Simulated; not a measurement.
## 4 guesses for Gd2ZrN3 and where they end

The calculation used DFT PBE, scalar-relativistic, plane waves, PAW. All cells share a 420 eV cutoff and Γ-centred k meshes spaced about 0.3 Å⁻¹ or finer (0.25 for metals, 2π included). Collinear spin in cells that started with moments and kept them past the coarse steps, no spin elsewhere.

Each guess was relaxed in cell and atoms at zero pressure, within the symmetry of its start. All energies are static (0 K, no zero-point motion). Coordination counts N atoms around Gd and Zr (those within 1.25 times the shortest such distance or 1.15 times the sum of covalent radii).

```csv
guess,made from,start group,V start (Å³/atom),end group,V end (Å³/atom),coordination at the end,gap on mesh (eV),largest moment (μB),E over the lowest end (meV/atom)
1,a cell proposed by chemical analogy,P4/nmm,16.3,?,?,?,?,?,?
2,a cell proposed by chemical analogy,I4/mmm,16.3,I4/mmm,14.2,"Gd 6, Zr 6",0,6.8,40
3,a cell proposed by chemical analogy,Immm,16.3,Immm,14.1,"Gd 6, Zr 6",0,6.8,12
4,a cell proposed by chemical analogy,P-3m1,16.3,P-3m1,14.1,"Gd 6, Zr 6",0,6.8,0
```

Guess 1 as it starts:

Space group P4/nmm:1 (No. 129). a = 3.585 Å, b = 3.585 Å, c = 15.210 Å, α = 90.00°, β = 90.00°, γ = 90.00°
```csv
atom,site,symmetry,x,y,z
Gd,2c,4mm,0.0000,0.5000,0.2500
Gd,2c,4mm,0.0000,0.5000,0.5833
Zr,2c,4mm,0.5000,0.0000,0.0833
N,2c,4mm,0.5000,0.0000,0.2500
N,2c,4mm,0.0000,0.5000,0.4167
N,2c,4mm,0.5000,0.0000,0.9167
```

Q: Fill in the missing row: what does this guess relax into, and where does it rank?

A: It ends in Gd and Zr ordered on rock salt sites, space group P4/nmm (No. 129), with a = 3.428 Å, c = 14.563 Å, 14.3 Å³/atom and no gap; its coordination is Gd 6, Zr 6, with moments up to 6.8 μB. It lies 46 meV/atom over the lowest end, within the noise of guess 2 and so the highest of the set. Counting N atoms around Gd and Zr, this end and the lowest (guess 4) both have Gd 6, Zr 6.

```cif
data_structure
_symmetry_space_group_name_H-M 'P 1'
_symmetry_Int_Tables_number 1
_cell_length_a 3.4277
_cell_length_b 3.4277
_cell_length_c 14.5627
_cell_angle_alpha 90.000
_cell_angle_beta 90.000
_cell_angle_gamma 90.000
_cell_volume 171.10
loop_
_atom_site_label
_atom_site_type_symbol
_atom_site_fract_x
_atom_site_fract_y
_atom_site_fract_z
_atom_site_occupancy
Gd1 Gd 0.00000 0.50000 0.24200 1
Gd2 Gd 0.00000 0.50000 0.58531 1
Gd3 Gd 0.50000 0.00000 0.41469 1
Gd4 Gd 0.50000 0.00000 0.75800 1
Zr1 Zr 0.50000 0.00000 0.07968 1
Zr2 Zr 0.00000 0.50000 0.92032 1
N1 N 0.50000 0.00000 0.23381 1
N2 N 0.00000 0.50000 0.41331 1
N3 N 0.50000 0.00000 0.58669 1
N4 N 0.50000 0.00000 0.92496 1
N5 N 0.00000 0.50000 0.07504 1
N6 N 0.00000 0.50000 0.76619 1
```

Formation energies are uncorrected and refer to the elements' standard structures at the same level (N₂ as a molecule).

Q: Is the lowest end bound against the elements?

A: Yes: its formation energy is −1.64 eV/atom. It lies below the elements, which doesn't yet make it stable against other compounds or structures.

The k mesh leaves some 4 meV/atom of noise in the energy of each metallic cell. The 4f shell of Gd is treated without a Hubbard U, which places its levels poorly. The magnetic state reached may not be the lowest. With atoms moved at random, P-3m1 came back. Without a clear test, and held by symmetry: Immm, I4/mmm and P4/nmm. A lower structure may well exist outside this small set. Some structure types and database cells were kept out of the candidates from the start, so a known form may be missing.

Run times: 8 of the runs behind this (PBE cell relaxation; inputs of 6 to 12 atoms) took 14 s to 4.7 min of wall time each (median 44 s), on one thread of AMD EPYC 9R45 (Zen 5). Launch command: `dft run input.yaml --threads 1 --pin off --max-ram 2560MiB --backend cpu --events-out ev --progress --plain --runs-dir out`. The hosts were shared, so the times are rough. The program was a development build.
